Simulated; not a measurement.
## Structure search for Ni3Pt2

Method: DFT PBE, scalar-relativistic, plane waves, PAW. Settings: cutoff 420 eV, Γ-centred meshes spaced at most about 0.3 Å⁻¹, and about 0.25 Å⁻¹ or finer for metals (2π included), Gaussian smearing. Spin is collinear.

Energies over the elements count from the elements' standard structures at the same level, with no fitted energy shifts.

These are static total energies at zero pressure. Larger cells and other orderings weren't all tried, so the list isn't exhaustive. For metals, differences of a few meV/atom aren't resolved. These runs have no spin–orbit coupling, which can matter for Pt. The magnetic state reached may not be the lowest.

Invented guesses were relaxed alike, and ends that match in structure, energy and magnetic state were merged. ΔE counts from the first row. Coordination counts all near atoms (those within 1.25 times the shortest distance at each site; a plus sign parts nearer from farther groups). The ends were matched against large subsets of the Crystallography Open Database and the Materials Project, so a missing match doesn't prove that a structure is unreported.

```json
{"#": "1", "reached from": "Ni and Pt ordered on fcc sites", "type and space group": "C2/m (No. 12)", "atoms": "5", "Å³/atom": "13.0", "coordination": "Ni 12, Pt 12", "ΔE (meV/atom)": "0", "gap on mesh (eV)": "0.00", "moments": "parallel, 0.7 μB", "in databases": "no match"}
{"#": "2", "reached from": "Ni and Pt ordered on fcc sites", "type and space group": "R-3m (No. 166)", "atoms": "5", "Å³/atom": "13.1", "coordination": "Ni 12, Pt 12", "ΔE (meV/atom)": "53", "gap on mesh (eV)": "0.00", "moments": "parallel, 0.8 μB", "in databases": "no match"}
{"#": "3", "reached from": "Ni and Pt ordered on hcp sites", "type and space group": "P-3m1 (No. 164)", "atoms": "10", "Å³/atom": "13.2", "coordination": "Ni 12, Pt 9+3", "ΔE (meV/atom)": "133", "gap on mesh (eV)": "0.00", "moments": "parallel, 0.8 μB", "in databases": "no match"}
{"#": "4", "reached from": "Ni and Pt ordered on hcp sites", "type and space group": "P-6m2 (No. 187)", "atoms": "10", "Å³/atom": "13.2", "coordination": "Ni 12, Pt 9+3", "ΔE (meV/atom)": "135", "gap on mesh (eV)": "0.00", "moments": "parallel, 0.8 μB", "in databases": "no match"}
```

The lowest: Space group C2/m (No. 12), monoclinic, a = 8.250 Å, b = 3.742 Å, c = 5.849 Å, β = 134.1°. Ni on a site of symmetry 2/m has 6 Pt at 2.59–2.68 Å and 6 Ni at 2.62–2.67 Å; Ni on a site of symmetry m has 6 Pt at 2.57–2.67 Å and 6 Ni at 2.60–2.67 Å; Pt has 9 Ni at 2.57–2.68 Å and 3 Pt at 2.67–2.70 Å. Its energy over the elements is −0.07 eV/atom. It lies below the elements, which doesn't yet make it stable against other compounds or structures. An observed structure of this formula, if there is one, may be missing.

```
Ni Pt
1.0
     4.12507   -1.87117    0.00000
     4.12507    1.87117    0.00000
    -4.07040    0.00000    4.20097
Ni Pt
3 2
Cartesian
  0.0000 0.0000 0.0000
  -0.7844 0.0000 2.4966
  4.9641 0.0000 1.7044
  1.6355 0.0000 3.3557
  2.5442 0.0000 0.8452
```

The second: Space group R-3m (No. 166), trigonal, a = 2.687 Å, c = 31.527 Å. Ni on a site of symmetry 3m is surrounded by 3 Ni at 2.46 Å, 3 Pt at 2.66 Å and 6 Ni at 2.69 Å; around Ni on a site of symmetry -3m lie 6 Pt at 2.65 Å and 6 Ni at 2.69 Å; Pt has 6 Ni at 2.65–2.66 Å and 6 Pt at 2.69 Å. Counting all near atoms, the first and the second both have Ni 12, Pt 12. Cells relaxed within their symmetry can be saddle points. Some candidate types were left out of the draw beforehand, so a known form may be missing.
